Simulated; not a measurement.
**A strain series on Li2Se (antifluorite): xy shear, engineering strain (angle)**

Li2Se in the antifluorite structure, relaxed with r2SCAN in a PAW code, then strained (xy shear, engineering strain (angle); angles, axes as in the cell below) with the atoms relaxed again within the symmetry that is left. It is cubic, Fm-3m (No. 225); a = 5.987 Å in the conventional setting, 17.88 Å³ an atom. Se is surrounded by 8 Li at 2.59 Å; Li is surrounded by 4 Se at 2.59 Å. The values are computed, spin-unpolarised, and not measurements.

```
Se Li
1.0
     0.00000    2.99352    2.99352
     2.99352    0.00000    2.99352
     2.99352    2.99352    0.00000
Se Li
1 2
Direct
  0.00000 0.00000 0.00000
  0.25000 0.25000 0.25000
  0.75000 0.75000 0.75000
```

Gaps are the least over each mesh (PBE 8×8×8, r2SCAN 8×8×8, HSE06 6×6×6 when unstrained) and the special points, which keep their unstrained names; stress is the change from the unstrained cell, compression positive.

```
strain (%)  gap, PBE (eV)  gap, r2SCAN (eV)  gap, HSE06 (eV)  edges, HSE06  xy stress, r2SCAN (GPa)  energy rise, r2SCAN (meV/atom)
      -2.5          2.920             3.421            3.761         Γ → X                    +0.75                             1.0
      -1.3          2.945             3.448            3.787         Γ → X                    +0.38                             0.3
       0.0          2.974             3.478            3.816         Γ → X                     0.00                             0.0
     +1.79          2.936             3.439            3.778         Γ → X                    -0.53                             0.5
      +2.0          2.931             3.434            3.773         Γ → X                    -0.60                             0.7
     +2.93          2.909             3.410                –             –                    -0.87                             1.4
      +5.0          2.853             3.352            3.694         Γ → X                    -1.50                             4.2
```

Q: Estimate the row for a strain of -3.45 %.

A:
```
strain (%)  gap, PBE (eV)  gap, r2SCAN (eV)  gap, HSE06 (eV)  edges, HSE06  xy stress, r2SCAN (GPa)  energy rise, r2SCAN (meV/atom)
     -3.45          2.896             3.396            3.737         Γ → X                    +1.03                             2.0
```

Spin-orbit coupling is left out.

The meshes of the hybrids are coarse, so their gaps aren't converged to the digits shown.

Wall-clock times with 3 atoms in the input: PBE single point (8 runs), 0.77 to 7.6 s each; r2SCAN single point (8 runs), 1.6 to 16 s each; HSE06 single point (7 runs), 24 s to 5.2 min each. They ran on 2 to 4 threads of Arm Neoverse V1 (where recorded). Each time covers all that its run computed. Some hosts were shared, and the program was a development build.
